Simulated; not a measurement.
Method: DFT PBE, scalar-relativistic, plane waves, PAW. Settings: cutoff 420 eV, Γ-centred meshes spaced at most about 0.3 Å⁻¹, and about 0.25 Å⁻¹ or finer for metals (2π included), Gaussian smearing. No spin polarisation.

These are static total energies at zero pressure.

Compare these two cells of InGa3P2, each relaxed at this level.

A.

```
CELL_PARAMETERS angstrom
6.37258 0.00000 0.00000
-3.18629 5.51882 0.00000
0.00000 0.00000 3.59054
ATOMIC_POSITIONS crystal
In 0.00000 0.00000 0.00000
Ga 0.00000 0.50000 0.50000
Ga 0.50000 0.50000 0.50000
Ga 0.50000 0.00000 0.50000
P 0.66667 0.33333 0.00000
P 0.33333 0.66667 0.00000
```

B.

```
CELL_PARAMETERS angstrom
0.00000 3.65679 4.76691
3.60449 0.00000 4.76691
3.60449 3.65679 0.00000
ATOMIC_POSITIONS crystal
In 0.50000 0.50000 0.50000
Ga 0.00000 0.50000 0.50000
Ga 0.50000 0.00000 0.00000
Ga 0.00000 0.00000 0.00000
P 0.00000 0.50000 0.00000
P 0.50000 0.00000 0.50000
```

Task: Which is lower in energy, and by how much?

Result: They are level within the accuracy (4 meV/atom apart, with B the lower in these runs). A has space group P6/mmm (No. 191), 21.0 Å³/atom and no gap on its mesh; B has space group Fmmm (No. 69), 20.9 Å³/atom and no gap. Counting P atoms around Ga and In (those within 1.25 times the shortest such distance or 1.15 times the sum of covalent radii, 1.27 where that leaves under three; the shortest distance is added where it exceeds 1.18 times the sum of covalent radii; a slash parts the counts of unlike sites), A has In 6 from 3.7 Å, Ga 4 and B has In 4 from 3.0 Å, Ga 4/4 from 3.0 Å. Even the lower one lies +0.11 eV/atom against the reference forms of the elements (uncorrected), so neither is stable at this level. In A, In is surrounded by 2 In at 3.59 Å, 12 Ga at 3.66 Å and 6 P at 3.68 Å; around Ga lie 4 P at 2.57 Å, 4 Ga at 3.19 Å, 2 Ga at 3.59 Å and 4 In at 3.66 Å; around P lie 6 Ga at 2.57 Å, 5 P at 3.59–3.68 Å and 3 In at 3.68 Å. In B, In has 4 P at 2.99 Å, 4 Ga at 3.00 Å and 4 Ga at 3.60–3.66 Å; Ga on a site of symmetry 2/m has 4 P at 2.57 Å, 2 Ga at 3.00 Å and 2 In at 3.00 Å; P is surrounded by 4 Ga at 2.57 Å, 2 Ga at 2.99 Å and 2 In at 2.99 Å; 1 more site not described. Both come from invented guesses.

For metals, differences of a few meV/atom aren't resolved. Cells relaxed within their symmetry can be saddle points.
